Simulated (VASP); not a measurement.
Set up this calculation in VASP 6.6.1, as the native input.

```yaml
Task: single point
Functional: HSE06
Potentials_or_basis: VASP PAW PBE potentials, release 64 (Cs_sv, Br)
Cutoff: 520 eV
k_mesh: 4 × 4 × 4
Occupations: gaussian, width 0.01 eV
Spin: no spin polarisation
Dipole_correction: no
Exchange_at_q_=_0: truncated
Grid_for_exact_exchange_PRECFOCK: Normal
Screening_parameter: 0.2079 1/A
Further_INCAR_settings: ALGO = Normal; EDIFF = 1e-06; NBANDS = 15
```

Crystal: CsBr.

```
Cs Br
1.0
     0.00000    3.65696    3.65696
     3.65696    0.00000    3.65696
     3.65696    3.65696    0.00000
Cs Br
1 1
Direct
  0.00000 0.00000 0.00000
  0.50000 0.50000 0.50000
```

The cell was built by a generator and needn't be a form met in nature.

These files were run (other wordings do the same):

POSCAR

```
CsBr
1.0
    0.0000000000      3.6569616476      3.6569616476
    3.6569616476      0.0000000000      3.6569616476
    3.6569616476      3.6569616476      0.0000000000
Cs Br
1 1
Direct
    0.0000000000      0.0000000000      0.0000000000
    0.5000000000      0.5000000000      0.5000000000
```

INCAR.step1

```
  PREC = Accurate
  ENCUT = 520
  EDIFF = 1E-5
  ISMEAR = 0
  SIGMA = 0.01
  LREAL = False
  LASPH = True
  NELM = 100
  ALGO = Normal
  ISIF = 2
  LWAVE = True
  LCHARG = False
  GGA = PE
  NBANDS = 15
```

INCAR.step2

```
  PREC = Accurate
  ENCUT = 520
  EDIFF = 1E-6
  ISMEAR = 0
  SIGMA = 0.01
  LREAL = False
  LASPH = True
  NELM = 100
  ALGO = Normal
  ISIF = 2
  LWAVE = False
  LCHARG = False
  GGA = PE
  LHFCALC = True
  HFSCREEN = 0.2079
  PRECFOCK = Normal
  ISTART = 1
  NBANDS = 15
```

KPOINTS

```
regular mesh
0
Gamma
  4 4 4
```

Potentials or basis: VASP PAW PBE potentials, release 64 (Cs_sv, Br).

Command:

```bash
$ cat potpaw_PBE.64/Cs_sv/POTCAR potpaw_PBE.64/Br/POTCAR > POTCAR
$ cp INCAR.step1 INCAR
$ mpirun -np 1 vasp_std > vasp.out
$ cp INCAR.step2 INCAR
$ mpirun -np 1 vasp_std > vasp.out
```

It gave:

| Quantity | Value |
| --- | --- |
| Pressure | 0.2 GPa |
| Band gap on the k mesh | 5.46 eV, direct |

Caveat: the PAW data sets were made with another functional, which shifts forces and pressure a little; spin-orbit coupling is left out, which moves the levels of the heavy elements.

Run time: 6.3 min on 1 thread of Intel(R) Xeon(R) 6975P-C (Granite Rapids), with other jobs on the host, peak memory 0.36 GiB.
